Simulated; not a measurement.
**Be₂B: vibrational free energy, entropy and heat capacity**

Level of theory: DFT PBE, scalar-relativistic, plane waves, PAW. Plane waves to 420 eV; Γ-centred k mesh 16×16×16; Gaussian smearing of 0.10 eV. No spin polarisation. Phonons by linear response, acoustic sum rule imposed.

The cell, relaxed at this level:
Space group Fm-3m (No. 225). a = 4.569 Å, b = 4.569 Å, c = 4.569 Å, α = 90.00°, β = 90.00°, γ = 90.00°
| atom | site | symmetry | x | y | z |
| --- | --- | --- | --- | --- | --- |
| Be | 8c | -43m | 0.2500 | 0.7500 | 0.7500 |
| B | 4a | m-3m | 0.0000 | 0.0000 | 0.0000 |

The cell has the anti-fluorite type, in a space group that the part of the Crystallography Open Database at hand lists for this formula; it was reached from a generator's guess. In a metal, frequencies and elastic constants depend on the k mesh and the smearing, soft modes and shear constants most.

Force constants from linear response on a 4×4×4 q mesh, interpolated to a fine mesh.

Phonon density of states, in bins of 20 cm⁻¹:
(bin centre (cm⁻¹), share of modes (%)): (10, 0.0), (30, 0.0), (50, 0.0), (70, 0.0), (90, 0.1), (110, 0.1), (130, 0.2), (150, 0.2), (170, 0.3), (190, 0.4), (210, 0.5), (230, 0.6), (250, 0.8), (270, 1.0), (290, 1.2), (310, 1.6), (330, 2.4), (350, 2.8), (370, 3.0), (390, 3.6), (410, 4.4), (430, 2.0), (450, 7.2), (470, 13.8), (490, 8.9), (510, 4.2), (530, 2.9), (550, 2.5), (570, 1.3), (590, 0.5), (610, 0.0), (630, 1.9), (650, 10.9), (670, 9.2), (690, 10.7), (710, 0.7)

(1) What is the zero-point energy per atom?

(2) How large are the vibrational entropy and heat capacity at 300 K?

(3) Tabulate them against temperature.

Results:

(1) 95.3 meV.

(2) S = 1.10 k_B and C_V = 1.86 k_B per atom, 62 % of the Dulong–Petit value.

(3)
```tsv
T (K)	F_vib (meV/atom)	S (k_B/atom)	C_V (k_B/atom)
100	95.1	0.06	0.22
200	93.1	0.49	1.14
300	86.3	1.10	1.86
400	74.2	1.69	2.26
500	57.3	2.22	2.49
600	36.1	2.69	2.63
700	11.1	3.11	2.72
800	-17.3	3.47	2.79
900	-48.7	3.80	2.83
1000	-82.8	4.10	2.86
```

Cost: the PBE phonon run behind this needed 4.7 min of wall time on 3 threads of Arm Neoverse N1, with a peak memory of 2.1 GiB. Command: `dft run input.yaml --threads 3 --pin off --max-ram 7680MiB --backend cpu --events-out ev --progress --plain --runs-dir out`. The host was shared, so the time is rough. The program was a development build.
